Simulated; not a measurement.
CrSe, one cell by several methods

```yaml
crystal:
  lattice:
    - [0.00000, 2.90390, 2.90390]
    - [2.90390, 0.00000, 2.90390]
    - [2.90390, 2.90390, 0.00000]
  atoms:
    - { symbol: Cr, position: [0.00000, 0.00000, 0.00000] }
    - { symbol: Se, position: [0.25000, 0.25000, 0.25000] }
```

Atoms are numbered in the order listed.

The conventional cell has a = 5.808 Å, b = 5.808 Å, c = 5.808 Å, α = 90.00°, β = 90.00°, γ = 90.00°. Around Cr (atom 1) lie 4 Se at 2.51 Å. Se (atom 2) is surrounded by 4 Cr at 2.51 Å.

The structure comes from a relaxation in the same program, started in the zincblende type, and has space group F-43m. Whether it is a known phase or the ground state wasn't checked.

The magnetic state is the one reached from the start moments; no search over orders was made, so it needn't be the ground state.

Methods: DFT, PBE, PAW with the program's default frozen-core files, scalar-relativistic; DFT, PBE, all-electron LAPW, scalar-relativistic.

For PAW: a Γ-centred 10×10×10 k mesh, Fermi–Dirac smearing of 0.08 eV, cutoff 420 eV, spin-polarised from start moments Cr1 3 μB. LAPW targets a basis error of 0.25 meV/atom. The runs share mesh, smearing and spin set-up. Plane-wave (PAW) pressures include the program's estimate of the Pulay term.

Stress and pressure are positive in compression.

Levels count from the Fermi level.

PAW results:

```tsv
quantity	PAW
pressure (GPa)	0.01
moment of the cell (μB)	4.000
highest filled spin-up level at L (eV)	-1.263
lowest empty spin-up level at L (eV)	0.408
highest filled spin-up level at X (eV)	-0.798
lowest empty spin-up level at X (eV)	3.094
highest filled spin-up level at Γ (eV)	-1.601
lowest empty spin-up level at Γ (eV)	0.925
```

(1) What does full-potential LAPW give for the same quantities?

Answers

(1) 
```
                              quantity    LAPW
                        pressure (GPa)    0.01
               moment of the cell (μB)   4.000
highest filled spin-up level at L (eV)  -1.261
  lowest empty spin-up level at L (eV)   0.408
highest filled spin-up level at X (eV)  -0.797
  lowest empty spin-up level at X (eV)   3.094
highest filled spin-up level at Γ (eV)  -1.605
  lowest empty spin-up level at Γ (eV)   0.924
```

Of two timed runs behind this (inputs of 2 atoms), the shorter needed 43 s of wall time and the longer 1.9 min, on one thread of Arm Neoverse V1. Launch command: `dft run input.yaml --threads 1 --pin off --max-ram 3072MiB --backend cpu --events-out ev --progress --plain --runs-dir out`. The hosts were shared with other jobs. The program was a development build.
